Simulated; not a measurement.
All numbers below come from DFT PBE, scalar-relativistic, plane waves, PAW. Several structures of Cu₃SbP₄ were relaxed, and the powder pattern of one of them was computed from 10° to 70° in 2θ (λ = 1.5406 Å; lines under 1 % are left out).

Cu Kα1 powder pattern (kinematic, no thermal factors).
```csv
2θ (°),relative intensity
17.64,44
25.04,7
35.71,100
40.10,24
44.11,3
51.40,67
54.76,12
58.00,1
64.16,22
67.11,5
```

Question: Which structure gives it?
A.

```
Cu Sb P
1.0
     3.80497    0.00000    0.00000
     0.00000    3.84531    5.33111
     0.00000   -3.84531    5.33111
Cu Sb P
3 1 4
Cartesian
  0.0000 0.0000 10.5877
  1.9025 1.8393 8.0001
  1.9025 -1.8393 8.0001
  0.0000 0.0000 5.4382
  1.9025 0.0000 3.7526
  0.0000 -2.1192 6.7739
  0.0000 2.1192 6.7739
  1.9025 0.0000 9.3157
```

B.

```
Cu Sb P
1.0
     3.85142    0.00000    0.00000
     0.00000    7.69030    0.00000
     0.00000    0.00000    5.24958
Cu Sb P
3 1 4
Direct
  0.50000 0.24076 0.25058
  0.00000 0.00000 0.72429
  0.50000 0.75924 0.25058
  0.00000 0.50000 0.77499
  0.00000 0.21485 0.02297
  0.50000 0.00000 0.50257
  0.00000 0.78515 0.02297
  0.50000 0.50000 0.45106
```

C.

```
Cu Sb P
1.0
     5.02452    0.00000    0.00000
     0.00000    5.02452    0.00000
     0.00000    0.00000    5.02452
Cu Sb P
3 1 4
Direct
  0.50000 0.00000 0.50000
  0.50000 0.50000 0.00000
  0.00000 0.50000 0.50000
  0.50000 0.50000 0.50000
  0.00000 0.50000 0.00000
  0.00000 0.00000 0.50000
  0.50000 0.00000 0.00000
  0.00000 0.00000 0.00000
```

Answer: C. Its strongest line, at 2θ = 35.71°, has d = λ/(2 sin θ) = 2.512 Å and is the (2 0 0) reflection of the conventional Pm-3m cell with a = 5.025 Å. The others have their strongest lines at 28.8° (A); 28.7° (B).

The cells needn't be stable.
